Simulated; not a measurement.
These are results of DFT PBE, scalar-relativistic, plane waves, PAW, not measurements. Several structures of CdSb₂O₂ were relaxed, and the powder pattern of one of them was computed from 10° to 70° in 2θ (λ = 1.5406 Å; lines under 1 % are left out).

Cu Kα1 powder pattern (kinematic, no thermal factors).
```tsv
2θ (°)	relative intensity
14.76	42
20.93	34
23.43	4
27.94	48
29.77	100
31.74	22
33.38	21
35.17	14
41.28	80
42.60	31
44.07	10
45.33	2
47.93	6
51.72	48
54.09	5
55.17	4
56.40	9
57.75	9
59.96	2
61.83	13
62.12	3
62.97	4
63.95	2
66.04	1
66.32	19
68.37	4
69.18	15
```

Task: Which structure gives it?
A.

```
Cd Sb O
1.0
     8.48146    0.00000    0.00000
     0.00000    8.48146    0.00000
     0.00000    0.00000    3.19037
Cd Sb O
2 4 4
Direct
  0.00000 0.00000 0.00000
  0.50000 0.50000 0.00000
  0.24647 0.74647 0.00000
  0.25353 0.24647 0.00000
  0.75353 0.25353 0.00000
  0.74647 0.75353 0.00000
  0.14009 0.64009 0.50000
  0.35991 0.14009 0.50000
  0.85991 0.35991 0.50000
  0.64009 0.85991 0.50000
```

B.

```
Cd Sb O
1.0
     5.58709    0.00000    0.00000
    -2.79355    4.83856    0.00000
     0.00000    0.00000    4.09593
Cd Sb O
1 2 2
Cartesian
  0.0000 0.0000 2.0480
  0.0000 3.2257 2.0480
  2.7935 1.6129 2.0480
  0.0000 3.2257 0.0000
  2.7935 1.6129 0.0000
```

C.

```
Cd Sb O
1.0
    -1.84449    1.84449    6.88981
     1.84449   -1.84449    6.88981
     1.84449    1.84449   -6.88981
Cd Sb O
1 2 2
Cartesian
  0.0000 0.0000 0.0000
  0.0000 0.0000 9.0089
  0.0000 0.0000 4.7707
  1.8445 0.0000 3.4449
  0.0000 1.8445 3.4449
```

Result: A. Its strongest line, at 2θ = 29.77°, has d = λ/(2 sin θ) = 2.999 Å and is the (2 2 0) reflection of the conventional P4/mbm cell with a = 8.481 Å, c = 3.190 Å. The others have their strongest lines at 32.0° (B); 31.1° (C).

The cells needn't be stable.
